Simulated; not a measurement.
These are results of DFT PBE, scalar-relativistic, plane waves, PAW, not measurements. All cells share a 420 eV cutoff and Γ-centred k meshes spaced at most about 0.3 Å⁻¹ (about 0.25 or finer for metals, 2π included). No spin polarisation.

Formation energies are uncorrected and refer to the elements' standard structures at the same level.

Temperature and zero-point effects are left out. The comparison covers the computed candidates alone. Weakly bound directions are ill-defined at this level, which has no dispersion term. These runs have no spin–orbit coupling, which can matter for Te. The reference form of Te is held partly by dispersion forces, which this level lacks.

A search for Nb2Te5 gave 5 distinct relaxed structures. Coordination counts Te atoms around Nb (those within 1.25 times the shortest such distance or 1.15 times the sum of covalent radii, 1.27 where that leaves under three). Cells relaxed within their symmetry can be saddle points.

Question: Which structure of Nb2Te5 came out lowest?

Answer: The one with space group P2_1/m (No. 11), reached from: a relaxed cell, shaken at random and relaxed again. It has a = 6.368 Å, b = 3.725 Å, c = 18.179 Å, β = 92.4°, 30.8 Å³/atom, no gap on the mesh. Nb on its first site is surrounded by 6 Te at 2.80–2.83 Å; Nb on its second site is surrounded by 6 Te at 2.81–2.83 Å; Te on its first site has 3 Nb at 2.82–2.83 Å; around Te on its second site lie 3 Nb at 2.80–2.82 Å; 3 more sites not described. Its energy over the elements is −0.32 eV/atom. It lies below the elements, which doesn't yet make it stable against other compounds or structures. An observed structure of this formula, if there is one, may be missing.

```cif
data_structure
_symmetry_space_group_name_H-M 'P 1'
_symmetry_Int_Tables_number 1
_cell_length_a 6.3678
_cell_length_b 3.7246
_cell_length_c 18.1792
_cell_angle_alpha 90.000
_cell_angle_beta 92.421
_cell_angle_gamma 90.000
_cell_volume 430.78
loop_
_atom_site_label
_atom_site_type_symbol
_atom_site_fract_x
_atom_site_fract_y
_atom_site_fract_z
_atom_site_occupancy
Nb1 Nb 0.27846 0.25000 0.69799 1
Nb2 Nb 0.77844 0.75000 0.69638 1
Nb3 Nb 0.72154 0.75000 0.30201 1
Nb4 Nb 0.22156 0.25000 0.30362 1
Te1 Te 0.12436 0.75000 0.79925 1
Te2 Te 0.62546 0.25000 0.79770 1
Te3 Te 0.93106 0.25000 0.59600 1
Te4 Te 0.42986 0.75000 0.59651 1
Te5 Te 0.87564 0.25000 0.20075 1
Te6 Te 0.37454 0.75000 0.20230 1
Te7 Te 0.06894 0.75000 0.40400 1
Te8 Te 0.57014 0.25000 0.40349 1
Te9 Te 0.39840 0.25000 0.04363 1
Te10 Te 0.60160 0.75000 0.95637 1
```

Question: How much higher is the Immm structure with 26.3 Å³/atom and coordination Nb 8 (reached from: Rb2Te5 type (C2/m), changed on relaxing)?

Answer: 76 meV/atom. It has no gap on its mesh.

Question: How much higher is the P-3m1 structure with 29.3 Å³/atom and coordination Nb 6 (reached from: a cell proposed by chemical analogy)?

Answer: 64 meV/atom. It has no gap on its mesh.

Some candidate types were left out of the draw beforehand, so a known form may be missing.
